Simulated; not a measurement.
The calculation used an electronic-structure code, DFT PBE, scalar-relativistic, plane waves, PAW. All cells share a 420 eV cutoff and Γ-centred k meshes spaced at most about 0.3 Å⁻¹ (about 0.25 or finer for metals, 2π included). No spin polarisation.

These are static total energies at zero pressure.

Question: Which of these relaxed structures of Bi₃F is the lowest in energy?
1.

```xyz
4
Lattice="-2.4059 2.4059 4.5408 2.4059 -2.4059 4.5408 2.4059 2.4059 -4.5408" Properties=species:S:1:pos:R:3 pbc="T T T"
Bi    0.0000    0.0000    4.5408
Bi    2.4059    0.0000    2.2704
Bi    0.0000    2.4059    2.2704
F     0.0000    0.0000    0.0000
```

2.

```xyz
4
Lattice="-3.1218 3.1218 3.1218 3.1218 -3.1218 3.1218 3.1218 3.1218 -3.1218" Properties=species:S:1:pos:R:3 pbc="T T T"
Bi    3.1218    0.0000    0.0000
Bi    0.0000    3.1218    0.0000
Bi    0.0000    0.0000    3.1218
F     0.0000    0.0000    0.0000
```

3.

```xyz
4
Lattice="3.7587 0.0000 0.0000 0.0000 3.7587 0.0000 0.0000 0.0000 7.2960" Properties=species:S:1:pos:R:3 pbc="T T T"
Bi    1.8794    1.8794    1.5849
Bi    1.8794    1.8794    5.7110
Bi    0.0000    0.0000    3.6480
F     0.0000    0.0000    0.0000
```

Answer: 3. The next of these, cell 1, lies 16 meV/atom higher. Forms: cell 3 P4/mmm; cell 1 I4/mmm; cell 2 Im-3m. Counting Bi atoms around F (those within 1.25 times the shortest such distance or 1.15 times the sum of covalent radii; a plus sign parts nearer from farther groups; the shortest distance is added where it is long for a bond): cell 3 has F 8+2 from 3.1 Å; cell 1 has F 12 from 3.3 Å; cell 2 has F 6 from 3.1 Å. All come from invented guesses.

The k mesh leaves some 4 meV/atom of noise in the energy of each metallic cell. Spin–orbit coupling, which can matter for Bi, is left out. Cells relaxed within their symmetry can be saddle points. Some types were kept out of the candidates beforehand, so the set may lack a known form.
